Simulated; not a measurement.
NaScSe2 as one 4-atom ordering (R-3m) on the rocksalt lattice, relaxed with r2SCAN. It is trigonal, R-3m (No. 166); a = 3.927 Å, c = 20.638 Å in the conventional setting, 22.96 Å³ an atom. Na has 6 Se at 2.98 Å; Sc has 6 Se at 2.72 Å; Se has 3 Sc at 2.72 Å and 3 Na at 2.98 Å.

The axes x, y and z are those of this cell:
```xyz
4
Lattice="1.9633 1.1335 6.8793 -1.9633 1.1335 6.8793 0.0000 -2.2671 6.8793" Properties=species:S:1:pos:R:3 pbc="T T T"
Na    1.9633    1.1335    6.8793
Sc    0.0000    0.0000   10.3190
Se    0.0000    0.0000    4.9506
Se    0.0000    0.0000   15.6874
```

Unstrained: With PBE the valence top lies at Γ and the conduction bottom at F, 1.277 eV higher; the smallest vertical gap, at Γ, is 1.935 eV. With r2SCAN the valence top lies at Γ and the conduction bottom at F, 1.652 eV higher; the smallest vertical gap, at Γ, is 2.307 eV. HSE06 gives an indirect gap of 2.211 eV, from Γ to F; the least direct gap is 3.051 eV at Γ. Meshes: PBE 8×8×8, r2SCAN 8×8×8, HSE06 6×6×6. Strains are changes of length per length. After each strain the atoms were relaxed again with r2SCAN within the symmetry that the strain leaves, so tilts or polar shifts that break it weren't tested; points keep the names that they have in the unstrained zone. These are computed values for a spin-unpolarised cell that may be hypothetical; none is a measurement.

**Question.** Estimate what isotropic -2.5 % on every length does to the gap.

**Answer.** PBE: the gap goes from 1.277 to 1.083 eV (-0.194 eV); with r2SCAN the top three valence levels at Γ, grouped 2+1 from the top over 403 meV, become 2+1 over 478 meV. r2SCAN: the gap goes from 1.652 to 1.459 eV (-0.193 eV). HSE06: the gap goes from 2.211 to 1.985 eV (-0.226 eV). The r2SCAN energy rises by 21.1 meV an atom.

**Question.** Apply uniaxial -2.5 % along z, other directions held. How far does the gap move, against the unstrained cell?

**Answer.** PBE: the gap goes from 1.277 to 1.290 eV (+0.013 eV); with r2SCAN the top three valence levels at Γ, grouped 2+1 from the top over 403 meV, become 2+1 over 245 meV. r2SCAN: the gap goes from 1.652 to 1.667 eV (+0.015 eV). HSE06: the gap goes from 2.211 to 2.222 eV (+0.011 eV). The r2SCAN energy rises by 3.4 meV an atom.

**Question.** Apply uniaxial +3.0 % along x, other directions held. How far does the gap move, against the unstrained cell?

**Answer.** PBE: the gap goes from 1.277 to 1.306 eV (+0.029 eV); with r2SCAN the top three valence levels at Γ, grouped 2+1 from the top over 403 meV, become 1+1+1 over 359 meV. r2SCAN: the gap goes from 1.652 to 1.677 eV (+0.025 eV). HSE06: the gap goes from 2.211 to 2.249 eV (+0.038 eV). The r2SCAN energy rises by 6.4 meV an atom.

**Question.** Apply isotropic +1.5 % on every length. How far does the gap move, against the unstrained cell?

**Answer.** PBE: the gap goes from 1.277 to 1.375 eV (+0.098 eV); with r2SCAN the top three valence levels at Γ, grouped 2+1 from the top over 403 meV, become 2+1 over 359 meV. r2SCAN: the gap goes from 1.652 to 1.749 eV (+0.097 eV). HSE06: the gap goes from 2.211 to 2.326 eV (+0.115 eV). The r2SCAN energy rises by 6.7 meV an atom.

The runs are scalar-relativistic, without spin-orbit coupling.

The splittings at Γ are without spin-orbit coupling, which regroups them where it is of like size or larger.

Wall time of the runs with 4 atoms in the input: PBE single point (5 runs), 2.9 to 7.5 s each; r2SCAN single point (5 runs), 6.7 to 15 s each; HSE06 single point (5 runs), 3.7 to 4.6 min each. They ran on 4 threads of Intel Xeon Platinum 8259CL (Skylake/Cascade Lake). Launch command: `dft run input.yaml --threads 4 --pin off --max-ram 4608MiB --backend cpu --events-out ev --progress --plain --runs-dir out`. Each time covers all that its run computed. The hosts were shared, so the times are rough. The program was a development build.
